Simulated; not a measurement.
Computed with DFT PBE, scalar-relativistic, plane waves, PAW. All cells share a 420 eV cutoff and Γ-centred k meshes spaced at most about 0.3 Å⁻¹ (about 0.25 or finer for metals, 2π included). Spin is collinear in cells that carry moments; the others ran without spin or lost their moments.

Each guess is relaxed in cell and atoms at zero pressure, on a coarse mesh first where it starts far from rest and then on a converged one. The steps can't lower the symmetry of the start, but it can rise. Energies are static (0 K, no zero-point motion).

Two unrelaxed guesses for TeMoS₄:

A. (collinear spin from parallel moments)

```cif
data_structure
_symmetry_space_group_name_H-M 'F-43m'
_symmetry_Int_Tables_number 216
_cell_length_a 8.3397
_cell_length_b 8.3397
_cell_length_c 8.3397
_cell_angle_alpha 90.000
_cell_angle_beta 90.000
_cell_angle_gamma 90.000
_cell_volume 580.04
loop_
_atom_site_label
_atom_site_type_symbol
_atom_site_symmetry_multiplicity
_atom_site_Wyckoff_symbol
_atom_site_fract_x
_atom_site_fract_y
_atom_site_fract_z
_atom_site_occupancy
Te1 Te 4 b 0.50000 0.00000 0.00000 1
Mo1 Mo 4 a 0.00000 0.00000 0.00000 1
S1 S 16 e 0.88985 0.38985 0.88985 1
```

B. (collinear spin from parallel moments)

```cif
data_structure
_symmetry_space_group_name_H-M 'P6/mmm'
_symmetry_Int_Tables_number 191
_cell_length_a 4.8120
_cell_length_b 4.8120
_cell_length_c 8.3049
_cell_angle_alpha 90.000
_cell_angle_beta 90.000
_cell_angle_gamma 120.000
_cell_volume 166.54
loop_
_atom_site_label
_atom_site_type_symbol
_atom_site_symmetry_multiplicity
_atom_site_Wyckoff_symbol
_atom_site_fract_x
_atom_site_fract_y
_atom_site_fract_z
_atom_site_occupancy
Te1 Te 1 b 0.00000 0.00000 0.50000 1
Mo1 Mo 1 a 0.00000 0.00000 0.00000 1
S1 S 2 e 0.00000 0.00000 0.23355 1
S2 S 2 c 0.33333 0.66667 0.00000 1
```

Question: Which guess leads to the lower structure, and by how much?

Answer: B ends lower, by 1.17 eV/atom. A: F-43m at 24.2 Å³/atom → F-43m at 37.5 Å³/atom; B: P6/mmm at 27.8 Å³/atom → P6/mmm at 27.0 Å³/atom. Counting S atoms around Mo and Te (those within 1.25 times the shortest such distance or 1.15 times the sum of covalent radii, 1.27 where that leaves under three; a plus sign parts nearer from farther groups; the shortest distance is added where it exceeds 1.18 times the sum of covalent radii), the end of A has Te 4, Mo 12 from 4.0 Å and the end of B has Te 2, Mo 2+6. End of A. Conventional cell: a = 9.653 Å. Around Te lie 4 S at 2.33 Å; Mo has 12 S at 3.97 Å (long against covalent radii, as for large ions); around S lie 1 Te at 2.33 Å, 3 S at 3.03 Å, 3 S at 3.80 Å and 3 Mo at 3.97 Å. End of B. Conventional cell: a = 4.427 Å, c = 9.547 Å. Around Te lie 2 S at 2.46 Å; Mo has 2 S at 2.32 Å and 6 S at 2.56 Å; around S on a site of symmetry 6mm lie 1 Mo at 2.32 Å and 1 Te at 2.46 Å; 1 more site not described.

Ends held by symmetry can be saddle points. Even the lowest of the cells shown lies +0.19 eV/atom against the elements. No dispersion correction is applied, so the spacing and binding between layers, chains or molecules are poorly described (F-43m), and this can change margins and order among such cells. Spin–orbit coupling, which can matter for Te, is left out. Another magnetic order may lie lower. Some types were kept out of the candidates beforehand, so the set may lack a known form.
